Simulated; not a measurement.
# GeSi: the cell at several levels of theory

Aim: relax a free-standing honeycomb monolayer of GeSi with PBE, r2SCAN, PBEsol, LDA and HSE06 and see how far the functionals disagree on the cell. This is a trial cell built on a prototype, not taken from a measured structure, and it needn't be the compound's ground state.

Program: an electronic-structure code. PAW datasets, plane waves, zero pressure. Simulation only: spin-unpolarised, and no claim that this is the phase found in nature.

### 1 The cell

The sheet's in-plane cell has a = 3.748 Å, b = 3.748 Å (γ = 120.0°), and its outermost atoms lie 0.40 Å apart along the normal. Around Ge lie 3 Si at 2.20 Å; around Si lie 3 Ge at 2.20 Å.

The structure in full:

```cif
data_structure
_symmetry_space_group_name_H-M 'P 1'
_symmetry_Int_Tables_number 1
_cell_length_a 3.7484
_cell_length_b 3.7484
_cell_length_c 16.0000
_cell_angle_alpha 90.000
_cell_angle_beta 90.000
_cell_angle_gamma 120.000
_cell_volume 194.69
loop_
_atom_site_label
_atom_site_type_symbol
_atom_site_fract_x
_atom_site_fract_y
_atom_site_fract_z
_atom_site_occupancy
Ge1 Ge 0.33333 0.66667 0.50000 1
Si1 Si 0.66667 0.33333 0.52500 1
```
The sheet repeats along a and b alone.

### 2 Relaxing with PBE

input.yaml

```yaml
crystal:
  lattice:
    - [3.7484421598, 0.0, 0.0]
    - [-1.8742210799, 3.246246135, 0.0]
    - [0.0, 0.0, 16.0]
  atoms:
    - { symbol: Ge, position: [0.3333333333, 0.6666666667, 0.5] }
    - { symbol: Si, position: [0.6666666667, 0.3333333333, 0.525] }
  periodic: [true, true, false]
kpoints:
  mp_grid: { grid: [12, 12, 1] }
hamiltonian:
  xc: pbe
scf:
  occupations: { method: fermi_dirac, width: 0.02 }
relax:
  f_tol: 0.005
  cell: {}
```

Output:

```text
Warning: crystal.periodic: the lattice vector that does not repeat stood 0.000° off the slab's normal, 16.000 Å along it as the deck builds it. The run solves the slab on a vector along the normal, 24.600 Å long, with every atom where it was (on the deck's vector they left 15.60 Å outside them, and the widest stretch free of ions among them is 0.40 Å). A fractional position that the run reports is one of the run's cell, which starts as this one, and not of the deck's: it goes into a deck with that cell's vectors. The slab on that cell runs as it stands in a deck that lists each atom with its symbol and moment, types crystal.periodic and leaves out crystal.checkpoint, crystal.saddle_side, crystal.structure_sha256, crystal.space_group, crystal.setting, crystal.reduce_to_primitive, crystal.supercell, crystal.defects and each atom's wyckoff. Where those keys changed the vectors of the plane, lay the indices of each lattice_plane and lattice_line anew on these rows. Along the normal they count this vector already. An outside_sphere can name other atoms there (type this run's as sites). In the order of the run's atom list the slab is: crystal.lattice: [[3.7484421598, 0.0, 0.0], [-1.8742210799, 3.246246135, 0.0], [0.0, -0.0, 24.6]]; position: [0.3333333333, 0.6666666667, 0.3252032520325203]; position: [0.6666666666999999, 0.3333333332999999, 0.34146341463414637];
crystal.periodic: the lattice vector that does not repeat stood 0.000° off the slab's normal, 16.000 Å along it as the deck builds it. The run solves the slab on a vector along the normal, 24.600 Å long, with every atom where it was (on the deck's vector they left 15.60 Å outside them, and the widest stretch free of ions among them is 0.40 Å). A fractional position that the run reports is one of the run's cell, which starts as this one, and not of the deck's: it goes into a deck with that cell's vectors. The slab on that cell runs as it stands in a deck that lists each atom with its symbol and moment, types crystal.periodic and leaves out crystal.checkpoint, crystal.saddle_side, crystal.structure_sha256, crystal.space_group, crystal.setting, crystal.reduce_to_primitive, crystal.supercell, crystal.defects and each atom's wyckoff. Where those keys changed the vectors of the plane, lay the indices of each lattice_plane and lattice_line anew on these rows. Along the normal they count this vector already. An outside_sphere can name other atoms there (type this run's as sites). In the order of the run's atom list the slab is: crystal.lattice: [[3.7484421598, 0.0, 0.0], [-1.8742210799, 3.246246135, 0.0], [0.0, -0.0, 24.6]]; position: [0.3333333333, 0.6666666667, 0.3252032520325203]; position: [0.6666666666999999, 0.3333333332999999, 0.34146341463414637];
Engine: dft, x86_64-unknown-linux-gnu
Pseudopotentials: kind: paw
Pseudopotential: Ge, paw, valence charge 14, recommended cutoff 420 eV (normal), Ge.paw
Pseudopotential: Si, paw, valence charge 4, recommended cutoff 420 eV (normal), Si.paw
Functional definition: PBE
  parameter kappa = 0.804
  parameter beta = 0.06672455060314922
  exchange = pbe_x(kappa = kappa, mu = beta*pi^2/3)
  correlation = pbe_c(beta = beta)
Crystal: 2 atoms, lattice volume = 299.342 Å³
Basis set: ecut = 420 eV, 5855 PW (Γ), exchange–correlation on 54×54×360 points (8 copies of the dense FFT grid, shifted against one another)
Bands: 13, of which v1, the nominal top of the filled ones, is band 9 counted from 1 (8 counted from 0)
Symmetry: 6 space group operations
Space group: P3m1 (ITA 156), of the structure as read, at distance tolerance 6.7e-5 Å
k-points: 19 of 144 (time reversal used)
Non-local potential: Ge, projectors of the file, l = 0: 2, l = 1: 2, l = 2: 3, l = 3: 1
Non-local potential: Si, projectors of the file, l = 0: 2, l = 1: 2, l = 2: 2
PAW form: soft (Blöchl's): semilocal exchange-correlation on the pseudo side does not see the compensation charge
PAW one-centre angular grid: Ge, 590 points (default); XC on 64 Gauss nodes
PAW one-centre angular grid: Si, 110 points (default); XC on 64 Gauss nodes
Initial density: superposition of atomic densities (neutral atoms: chi_scale 0, normalization atom), corrected by the library's trained network
Initial wavefunctions: pseudopotential atomic-orbital guess
Functional: x = pbe(κ = 0.804, μ = 0.2195149727645171), c = pbe(β = 0.06672455060314922)
SCF iter   1: F=—  HF=-4929.308217 eV  |F-HF|=—  |Δ(HF+E_count)|=         —  Δρ=5.24e-4  dr2=2.51e-3  ethr=1.77e-3  ⟨swp⟩=11.9  Hψ=2407  notcnv=0
preconditioner: auto → LDOS  [insulator: Δε(μ)=0.054 eV  Ē_g=9.166 eV  σ=0.020 eV  W_gap=0.59  n_scr=12 (ndim 8)  ℏωp=6.1 eV  f_vac=0.800  D(μ)=0.45/eV (n_scr^D=4)  ε∞_Penn≈1.4  β→1.0]
SCF iter   2: F=—  HF=-4929.311027 eV  |F-HF|=—  |Δ(HF+E_count)|=   2.81e-3  Δρ=5.58e-4  dr2=2.79e-3  ethr=1.40e-5  ⟨swp⟩=4.9  Hψ=887  notcnv=0
SCF iter   3: F=—  HF=-4929.310399 eV  |F-HF|=—  |Δ(HF+E_count)|=   6.28e-4  Δρ=1.04e-4  dr2=1.21e-4  ethr=1.40e-5  ⟨swp⟩=3.1  Hψ=570  notcnv=0
SCF iter   4: F=—  HF=-4929.310365 eV  |F-HF|=—  |Δ(HF+E_count)|=   3.43e-5  Δρ=1.33e-5  dr2=2.11e-6  ethr=6.71e-7  ⟨swp⟩=3.0  Hψ=551  notcnv=0
SCF iter   5: F=—  HF=-4929.310392 eV  |F-HF|=—  |Δ(HF+E_count)|=   2.70e-5  Δρ=9.80e-6  dr2=3.74e-7  ethr=1.17e-8  ⟨swp⟩=3.3  Hψ=669  notcnv=0
SCF iter   6: F=-4929.310392 eV  HF=-4929.310392 eV  |F-HF|=3.42e-8  |Δ(HF+E_count)|=   1.58e-7  Δρ=1.72e-6  dr2=8.54e-9  ethr=5.56e-10  ⟨swp⟩=6.9  Hψ=1126  notcnv=0
SCF 1 converged in 6 iterations: F = -4929.310392 eV  dr2 = 8.54e-9
relax step   1: F+E_penalty+E_count = -4929.31039192 eV  Δ(F+E_penalty+E_count) = +0.000e0 eV  max|allowed force component| = 6.904e-1 eV/Å  Δτ_max = 0.0000 Å  P = +6.987 N/m  Ω = 299.342 Å³  fix = [c, alpha, beta]  reactions: c +0.000 N/m  (6 SCF iters, dr2 threshold 1.00e-7 eV, accepted)
Crystal: 2 atoms, lattice volume = 318.397 Å³
Basis set: ecut = 420 eV, 6299 PW (Γ), exchange–correlation on 54×54×360 points (8 copies of the dense FFT grid, shifted against one another)
Initial density: handed on by an earlier stage of this run
Initial wavefunctions: those handed on with the density
iter 1 solved again at ethr=1.35e-4 eV; its pass at ethr=3.10e-3 eV (dr2=2.43e-2 eV) is discarded
SCF iter   1: F=—  HF=-4929.552900 eV  |F-HF|=—  |Δ(HF+E_count)|=         —  Δρ=2.02e-3  dr2=2.51e-2  ethr=1.35e-4  ⟨swp⟩=2.2  Hψ=2212  notcnv=0
preconditioner: auto → LDOS  [metal: Δε(μ)=0.011 eV  Ē_g=8.768 eV  σ=0.020 eV  W_gap=0.13  n_scr=12 (ndim 8)  ℏωp=5.9 eV  f_vac=0.794  D(μ)=0.68/eV (n_scr^D=4)  β→1.0]
SCF iter   2: F=—  HF=-4929.543523 eV  |F-HF|=—  |Δ(HF+E_count)|=   9.38e-3  Δρ=8.91e-4  dr2=3.04e-3  ethr=1.35e-4  ⟨swp⟩=4.4  Hψ=566  notcnv=0
SCF iter   3: F=—  HF=-4929.543026 eV  |F-HF|=—  |Δ(HF+E_count)|=   4.97e-4  Δρ=1.25e-4  dr2=7.56e-5  ethr=1.69e-5  ⟨swp⟩=3.8  Hψ=727  notcnv=0
SCF iter   4: F=—  HF=-4929.543082 eV  |F-HF|=—  |Δ(HF+E_count)|=   5.53e-5  Δρ=2.98e-5  dr2=5.46e-6  ethr=4.20e-7  ⟨swp⟩=2.8  Hψ=489  notcnv=0
SCF iter   5: F=—  HF=-4929.543085 eV  |F-HF|=—  |Δ(HF+E_count)|=   3.82e-6  Δρ=6.82e-6  dr2=1.37e-7  ethr=1.11e-9  ⟨swp⟩=5.2  Hψ=1374  notcnv=0
SCF iter   6: F=-4929.543085 eV  HF=-4929.543086 eV  |F-HF|=6.86e-8  |Δ(HF+E_count)|=   1.13e-7  Δρ=4.21e-6  dr2=5.41e-8  ethr=7.61e-10  ⟨swp⟩=5.6  Hψ=923  notcnv=0
SCF 2 converged in 6 iterations: F = -4929.543085 eV  dr2 = 5.41e-8
relax step   2: F+E_penalty+E_count = -4929.54308545 eV  Δ(F+E_penalty+E_count) = -2.327e-1 eV  max|allowed force component| = 4.123e-1 eV/Å  Δτ_max = 0.0089 Å  P = +2.538 N/m  Ω = 318.397 Å³  energy of the carried Pulay correction = -4.439e-4 eV  fix = [c, alpha, beta]  reactions: c +0.000 N/m  (6 SCF iters, dr2 threshold 2.00e-7 eV, accepted)
Crystal: 2 atoms, lattice volume = 319.642 Å³
iter 1 solved again at ethr=2.80e-5 eV; its pass at ethr=3.10e-3 eV (dr2=5.04e-3 eV) is discarded
SCF iter   1: F=—  HF=-4929.597490 eV  |F-HF|=—  |Δ(HF+E_count)|=         —  Δρ=1.68e-3  dr2=5.23e-3  ethr=2.80e-5  ⟨swp⟩=3.1  Hψ=2258  notcnv=0
preconditioner: auto → LDOS  [metal: Δε(μ)=0.015 eV  Ē_g=8.648 eV  σ=0.020 eV  W_gap=0.19  n_scr=12 (ndim 8)  ℏωp=5.9 eV  f_vac=0.787  D(μ)=0.67/eV (n_scr^D=4)  β→1.0]
SCF iter   2: F=—  HF=-4929.596771 eV  |F-HF|=—  |Δ(HF+E_count)|=   7.20e-4  Δρ=3.18e-4  dr2=4.97e-4  ethr=2.80e-5  ⟨swp⟩=3.1  Hψ=518  notcnv=0
SCF iter   3: F=—  HF=-4929.596778 eV  |F-HF|=—  |Δ(HF+E_count)|=   7.31e-6  Δρ=1.34e-4  dr2=1.40e-4  ethr=2.76e-6  ⟨swp⟩=3.2  Hψ=553  notcnv=0
SCF iter   4: F=—  HF=-4929.596792 eV  |F-HF|=—  |Δ(HF+E_count)|=   1.40e-5  Δρ=3.20e-5  dr2=9.40e-6  ethr=7.76e-7  ⟨swp⟩=2.0  Hψ=625  notcnv=0
SCF iter   5: F=—  HF=-4929.596794 eV  |F-HF|=—  |Δ(HF+E_count)|=   1.63e-6  Δρ=1.49e-5  dr2=8.80e-7  ethr=5.22e-8  ⟨swp⟩=3.5  Hψ=549  notcnv=0
SCF iter   6: F=-4929.596794 eV  HF=-4929.596794 eV  |F-HF|=9.80e-8  |Δ(HF+E_count)|=   8.40e-8  Δρ=3.23e-6  dr2=4.15e-8  ethr=1.11e-9  ⟨swp⟩=6.7  Hψ=1105  notcnv=0
SCF 3 converged in 6 iterations: F = -4929.596794 eV  dr2 = 4.15e-8
relax step   3: F+E_penalty+E_count = -4929.59679383 eV  Δ(F+E_penalty+E_count) = -5.371e-2 eV  max|allowed force component| = 8.674e-2 eV/Å  Δτ_max = 0.0848 Å  P = +1.561 N/m  Ω = 319.642 Å³  energy of the carried Pulay correction = -4.720e-4 eV  fix = [c, alpha, beta]  reactions: c +0.000 N/m  (6 SCF iters, dr2 threshold 2.00e-7 eV, accepted)
Crystal: 2 atoms, lattice volume = 327.240 Å³
Basis set: ecut = 420 eV, 6479 PW (Γ), exchange–correlation on 54×54×360 points (8 copies of the dense FFT grid, shifted against one another)
iter 1 solved again at ethr=1.59e-5 eV; its pass at ethr=3.10e-3 eV (dr2=2.86e-3 eV) is discarded
SCF iter   1: F=—  HF=-4929.616748 eV  |F-HF|=—  |Δ(HF+E_count)|=         —  Δρ=6.68e-4  dr2=2.96e-3  ethr=1.59e-5  ⟨swp⟩=2.6  Hψ=2247  notcnv=0
preconditioner: auto → LDOS  [metal: Δε(μ)=0.006 eV  Ē_g=8.490 eV  σ=0.020 eV  W_gap=0.07  n_scr=12 (ndim 8)  ℏωp=5.8 eV  f_vac=0.789  D(μ)=0.69/eV (n_scr^D=4)  β→1.0]
SCF iter   2: F=—  HF=-4929.615677 eV  |F-HF|=—  |Δ(HF+E_count)|=   1.07e-3  Δρ=3.15e-4  dr2=4.32e-4  ethr=1.59e-5  ⟨swp⟩=3.6  Hψ=533  notcnv=0
SCF iter   3: F=—  HF=-4929.615602 eV  |F-HF|=—  |Δ(HF+E_count)|=   7.53e-5  Δρ=3.83e-5  dr2=7.52e-6  ethr=2.40e-6  ⟨swp⟩=3.0  Hψ=500  notcnv=0
SCF iter   4: F=—  HF=-4929.615646 eV  |F-HF|=—  |Δ(HF+E_count)|=   4.37e-5  Δρ=1.03e-5  dr2=5.83e-7  ethr=4.18e-8  ⟨swp⟩=2.5  Hψ=481  notcnv=0
SCF iter   5: F=-4929.615646 eV  HF=-4929.615646 eV  |F-HF|=6.68e-8  |Δ(HF+E_count)|=   4.83e-7  Δρ=4.27e-6  dr2=8.20e-8  ethr=1.11e-9  ⟨swp⟩=6.7  Hψ=1083  notcnv=0
SCF 4 converged in 5 iterations: F = -4929.615646 eV  dr2 = 8.20e-8
relax step   4: F+E_penalty+E_count = -4929.61564606 eV  Δ(F+E_penalty+E_count) = -1.885e-2 eV  max|allowed force component| = 2.454e-3 eV/Å  Δτ_max = 0.0016 Å  P = +0.427 N/m  Ω = 327.240 Å³  energy of the carried Pulay correction = -6.408e-4 eV  fix = [c, alpha, beta]  reactions: c +0.000 N/m  (5 SCF iters, dr2 threshold 2.00e-7 eV, accepted)
Crystal: 2 atoms, lattice volume = 330.846 Å³
Basis set: ecut = 420 eV, 6527 PW (Γ), exchange–correlation on 54×54×360 points (8 copies of the dense FFT grid, shifted against one another)
iter 1 solved again at ethr=5.22e-6 eV; its pass at ethr=3.10e-3 eV (dr2=9.39e-4 eV) is discarded
SCF iter   1: F=—  HF=-4929.617686 eV  |F-HF|=—  |Δ(HF+E_count)|=         —  Δρ=3.62e-4  dr2=9.50e-4  ethr=5.22e-6  ⟨swp⟩=2.5  Hψ=2134  notcnv=0
preconditioner: auto → LDOS  [metal: Δε(μ)=0.003 eV  Ē_g=8.483 eV  σ=0.020 eV  W_gap=0.04  n_scr=12 (ndim 8)  ℏωp=5.8 eV  f_vac=0.789  D(μ)=0.69/eV (n_scr^D=4)  β→1.0]
SCF iter   2: F=—  HF=-4929.617280 eV  |F-HF|=—  |Δ(HF+E_count)|=   4.07e-4  Δρ=1.64e-4  dr2=1.16e-4  ethr=5.22e-6  ⟨swp⟩=3.1  Hψ=480  notcnv=0
SCF iter   3: F=—  HF=-4929.617330 eV  |F-HF|=—  |Δ(HF+E_count)|=   5.01e-5  Δρ=2.53e-5  dr2=4.16e-6  ethr=6.46e-7  ⟨swp⟩=3.5  Hψ=530  notcnv=0
SCF iter   4: F=—  HF=-4929.617332 eV  |F-HF|=—  |Δ(HF+E_count)|=   2.25e-6  Δρ=1.20e-5  dr2=5.27e-7  ethr=2.31e-8  ⟨swp⟩=2.8  Hψ=496  notcnv=0
SCF iter   5: F=-4929.617332 eV  HF=-4929.617332 eV  |F-HF|=2.03e-8  |Δ(HF+E_count)|=   5.62e-8  Δρ=4.56e-6  dr2=8.46e-8  ethr=1.11e-9  ⟨swp⟩=6.6  Hψ=1098  notcnv=0
SCF 5 converged in 5 iterations: F = -4929.617332 eV  dr2 = 8.46e-8
relax step   5: F+E_penalty+E_count = -4929.61733215 eV  Δ(F+E_penalty+E_count) = -1.686e-3 eV  max|allowed force component| = 2.677e-2 eV/Å  Δτ_max = 0.0107 Å  P = +0.018 N/m  Ω = 330.846 Å³  energy of the carried Pulay correction = -7.195e-4 eV  fix = [c, alpha, beta]  reactions: c +0.000 N/m  (5 SCF iters, dr2 threshold 2.00e-7 eV, accepted)
Crystal: 2 atoms, lattice volume = 330.728 Å³
iter 1 solved again at ethr=1.54e-7 eV; its pass at ethr=3.10e-3 eV (dr2=2.78e-5 eV) is discarded
SCF iter   1: F=—  HF=-4929.617487 eV  |F-HF|=—  |Δ(HF+E_count)|=         —  Δρ=9.78e-5  dr2=2.67e-5  ethr=1.54e-7  ⟨swp⟩=3.6  Hψ=2065  notcnv=0
preconditioner: auto → LDOS  [metal: Δε(μ)=0.005 eV  Ē_g=8.491 eV  σ=0.020 eV  W_gap=0.06  n_scr=12 (ndim 8)  ℏωp=5.8 eV  f_vac=0.788  D(μ)=0.69/eV (n_scr^D=4)  β→1.0]
SCF iter   2: F=—  HF=-4929.617465 eV  |F-HF|=—  |Δ(HF+E_count)|=   2.27e-5  Δρ=1.80e-5  dr2=1.76e-6  ethr=1.48e-7  ⟨swp⟩=2.1  Hψ=361  notcnv=0
SCF iter   3: F=—  HF=-4929.617467 eV  |F-HF|=—  |Δ(HF+E_count)|=   2.44e-6  Δρ=4.75e-6  dr2=1.96e-7  ethr=9.78e-9  ⟨swp⟩=3.2  Hψ=443  notcnv=0
SCF iter   4: F=-4929.617467 eV  HF=-4929.617467 eV  |F-HF|=3.80e-8  |Δ(HF+E_count)|=   1.93e-7  Δρ=1.31e-6  dr2=8.15e-9  ethr=2.49e-10  ⟨swp⟩=6.3  Hψ=963  notcnv=0
SCF 6 converged in 4 iterations: F = -4929.617467 eV  dr2 = 8.15e-9
relax step   6: F+E_penalty+E_count = -4929.61746722 eV  Δ(F+E_penalty+E_count) = -1.351e-4 eV  max|allowed force component| = 9.118e-4 eV/Å  Δτ_max = 0.0049 Å  P = +0.003 N/m  Ω = 330.728 Å³  energy of the carried Pulay correction = -7.169e-4 eV  fix = [c, alpha, beta]  reactions: c +0.000 N/m  (4 SCF iters, dr2 threshold 4.48e-8 eV, accepted)
Initial wavefunctions: pseudopotential atomic-orbital guess (no wavefunctions were taken with the density)
iter 1 solved again at ethr=9.75e-7 eV; its pass at ethr=3.10e-3 eV (dr2=1.76e-4 eV) is discarded
SCF iter   1: F=—  HF=-4929.584975 eV  |F-HF|=—  |Δ(HF+E_count)|=         —  Δρ=6.20e-4  dr2=4.93e-5  ethr=9.75e-7  ⟨swp⟩=4.7  Hψ=3037  notcnv=0
preconditioner: auto → LDOS  [metal: Δε(μ)=0.005 eV  Ē_g=8.444 eV  σ=0.020 eV  W_gap=0.06  n_scr=12 (ndim 8)  ℏωp=5.8 eV  f_vac=0.788  D(μ)=0.69/eV (n_scr^D=4)  β→1.0]
SCF iter   2: F=—  HF=-4929.618823 eV  |F-HF|=—  |Δ(HF+E_count)|=   3.38e-2  Δρ=3.85e-5  dr2=1.91e-5  ethr=2.74e-7  ⟨swp⟩=4.8  Hψ=846  notcnv=0
SCF iter   3: F=—  HF=-4929.618558 eV  |F-HF|=—  |Δ(HF+E_count)|=   2.65e-4  Δρ=3.06e-5  dr2=3.23e-6  ethr=1.06e-7  ⟨swp⟩=2.7  Hψ=523  notcnv=0
SCF iter   4: F=—  HF=-4929.618819 eV  |F-HF|=—  |Δ(HF+E_count)|=   2.61e-4  Δρ=5.75e-6  dr2=2.02e-7  ethr=1.79e-8  ⟨swp⟩=3.0  Hψ=428  notcnv=0
SCF iter   5: F=—  HF=-4929.618821 eV  |F-HF|=—  |Δ(HF+E_count)|=   2.25e-6  Δρ=2.04e-6  dr2=2.09e-8  ethr=1.12e-9  ⟨swp⟩=2.8  Hψ=469  notcnv=0
SCF iter   6: F=—  HF=-4929.618822 eV  |F-HF|=—  |Δ(HF+E_count)|=   2.48e-7  Δρ=6.30e-7  dr2=1.25e-9  ethr=1.16e-10  ⟨swp⟩=3.1  Hψ=509  notcnv=0
SCF iter   7: F=—  HF=-4929.618822 eV  |F-HF|=—  |Δ(HF+E_count)|=   6.09e-9  Δρ=2.88e-7  dr2=4.81e-10  ethr=6.93e-12  ⟨swp⟩=2.4  Hψ=497  notcnv=0
SCF iter   8: F=-4929.618822 eV  HF=-4929.618822 eV  |F-HF|=5.49e-10  |Δ(HF+E_count)|=   1.73e-9  Δρ=4.60e-8  dr2=8.18e-12  ethr=1.00e-12  ⟨swp⟩=9.6  Hψ=2046  notcnv=0
SCF 7 converged in 8 iterations: F = -4929.618822 eV  dr2 = 8.18e-12
relax step   7: F+E_penalty+E_count = -4929.61882163 eV  Δ(F+E_penalty+E_count) = -1.354e-3 eV  max|allowed force component| = 6.398e-4 eV/Å  Δτ_max = 0.0000 Å  P = +0.025 N/m  Ω = 330.728 Å³  fix = [c, alpha, beta]  reactions: c +0.000 N/m  stress off target by 2.46e-2 N/m on what of the cell is left free  SCF on the basis re-selected at this cell (its energy is not comparable with the rows above)  (8 SCF iters)
basis re-selected at this cell: Δ(F+E_penalty+E_count) = -1.354e-3 eV, ΔP = +0.022 N/m vs the last step (what re-selecting the basis moved, of the pressure what is left beyond the Pulay correction that the steps carried, after the strain that the cell walked since its last selection, with what the two solves' SCF thresholds leave and, on support functions, any second-order correction that the steps lacked; it is no measure of the basis error at this ecutwfc). This SCF's stress stands 2.46e-2 N/m from its target on what of the cell is left free (relax.cell.stress_2d_tol is 5.00e-2 N/m) and its largest allowed force component is 6.40e-4 eV/Å (relax.f_tol is 5.00e-3 eV/Å): within both
SCF converged after 8 iterations
Free energy (F): -4929.618822 eV
Harris-Foulkes:  -4929.618822 eV  (|F-HF|=5.49e-10)
Internal energy: -4929.618053 eV  (E = F + TS)
E sigma→0 (E₀):  -4929.618437 eV
Entropy (-TS):   -0.000768 eV (-0.384 meV/atom)
Fermi energy:    -4.535296 eV
--- Per-component energies (eV) ---
  E_band       = -364.795875
  E_kinetic    = 148.787575
  E_local      = -14603.552169  (includes V_loc(G=0)·N_el)
  E_nonlocal   = 444.004729
  E_hartree    = 7034.363396
  E_xc         = -128.985396
  E_vxc        = -108.812481  (∫ρ·V_xc dr)
  E_paw        = -2531.679919  (= ΣΔE_a)
  E_vpaw       = -313.950570  (= ΣTr[D̂ρ^β])
  E_aug_tail   = 0.000334  (compensation charges beyond the density's cutoff)
  E_ewald      = 4707.443397
  E_smearing   = -0.000768  (= −TS)
  E_closure    = 0.000000  (closes the sum)
  Σ components = -4929.618822   (vs F -4929.618822, Δ=0.00e0)
--- Forces (eV/Å), atoms counted from 1 ---
  atom   1  Ge     0.00000000    -0.00000000    -0.00063913
  atom   2  Si    -0.00000000     0.00000000     0.00064038
  max |Σ_I F_I| component: 1.25e-6 eV/Å
--- 2D stress c σ (N/m, compression-positive) ---
        0.024562      -0.000000      -0.000000
        0.000000       0.024562      -0.000000
       -0.000000      -0.000000       0.000000
  P = ½ c Tr σ = 0.0246 N/m
--- Band table (eV; the first three rows and the last of 19) ---
  k-point 0: bands = ["-28.9452", "-28.9152", "-28.9152", "-28.8754", "-28.8754", "-15.7968", "-7.7916", "-5.3798", "-5.3798", "-3.4093", "-2.0992", "-1.0674", "-1.0674"]
  k-point 1: bands = ["-28.9448", "-28.9154", "-28.9152", "-28.8755", "-28.8749", "-15.7186", "-7.7798", "-6.1223", "-5.5348", "-2.7589", "-2.0512", "-1.0862", "-0.7677"]
  k-point 2: bands = ["-28.9436", "-28.9161", "-28.9152", "-28.8757", "-28.8733", "-15.4856", "-8.0765", "-6.9332", "-5.8902", "-2.4335", "-1.9729", "-0.4645", "0.0083"]
  k-point 18: bands = ["-28.9381", "-28.9185", "-28.9163", "-28.8731", "-28.8694", "-13.0418", "-12.1426", "-8.6735", "-4.5376", "-4.5330", "-0.3015", "1.5039", "1.9574"]
  the weakly bound empty levels are not read free of the cell's end (no_gap_told)
--- Relaxed structure (6 steps of the walk, 6 accepted, 1 SCFs on fresh bases) ---
  F+E_penalty+E_count = -4929.61882163 eV   max|allowed force component| = 6.398e-4 eV/Å   (the final SCF, on the basis selected at the relaxed cell)
  cell:  # Å, volume = 330.7276 Å³
    - [3.9400554951551725, 0.0, 5.1010239384901336e-80]
    - [-1.9700277475775863, 3.4121881511248544, 6.270741834646632e-80]
    - [3.3476624031359865e-79, 6.684731673176774e-79, 24.6]
  atoms:
    - { symbol: Ge, position: [0.33333333333333326, 0.6666666666666666, 0.32156639172461565] }
    - { symbol: Si, position: [0.6666666666666666, 0.3333333333333333, 0.3451002749420508] }
```

Wall time 14 s (1 × NVIDIA H100 80GB HBM3 with 2 threads of AMD EPYC 7R13 (Zen 3), shared host); peak host memory 1.3 GiB.

The steps:

```
step  energy change (meV/atom)  largest force (eV/Å)  area (Å²/atom)
   1                       0.0                0.6904           6.084
   2                    -116.3                0.4123           6.471
   3                    -143.2                0.0867           6.497
   4                    -152.6                0.0025           6.651
   5                    -153.5                0.0268           6.725
   6                    -153.5                0.0009           6.722
   7                    -154.2                0.0006           6.722
```

The table lists every geometry solved, with passes on a fresh basis, whose energies don't compare exactly with the rows above.

|  | before | after | change |
| --- | --- | --- | --- |
| a (Å) | 3.748 | 3.940 | +5.11 % |
| area (Å²/atom) | 6.084 | 6.722 | +10.48 % |
| shortest distance (Å) | 2.201 | 2.347 | +6.66 % |
| thickness (Å) | 0.400 | 0.579 | +0.179 Å |

(Continued in part 2 of 3.)
